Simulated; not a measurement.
Mg$_{3}$Si, a cell with some sites substituted

```
Si Mg
1.0
     3.97430    0.00348    0.00267
     0.00348    3.96861   -0.00393
     0.00267   -0.00393    3.97079
Si Mg
1 3
Direct
  0.99416 0.01425 0.97992
  0.98007 0.46106 0.48738
  0.49478 0.99555 0.52253
  0.50913 0.50025 0.03037
```

Method: r2SCAN, no spin polarisation; PAW, plane waves to 500 eV, 5×5×5 (shifted by 0.5, 0.5, 0.5 steps) mesh, fermi-dirac occupations (width 0.1 eV), atoms fixed.

- Charges: Bader charges in e: Mg +1.47, Si -3.40. In the mean Mg gives up most and Si takes most. There is one density maximum away from the nuclei.
- Contacts: Mg–Mg at 2.61 Å: least valence density 0.15 e/Å³ and ELF 0.29 there. Both are smooth PAW fields, read partly inside the augmentation spheres.
- Formation energy: 0.18 eV an atom against the elements' usual phases (free molecules for gases, crystals otherwise, with no correction for O₂ or N₂), so at this geometry it isn't bound against them. Relaxing would lower it.
- Electronic structure: It is a metal, with about 1.1 states/eV a cell as the mean within 0.25 eV of the Fermi level.
- Forces: The largest is on Mg2: 1.39 eV/Å, components (0.77, 1.00, 0.56). It makes 130° with the line to a nearest neighbour, Mg4 at 2.61 Å.

Origin: a cell with some sites substituted, so it need not be a known compound. Caveats: the k mesh is coarse if the cell is a metal; atoms or cell far from equilibrium.

Timing: the run behind this (4 atoms in its input) took 73 s of wall time on 2 threads (processor not recorded). The program was a development build.
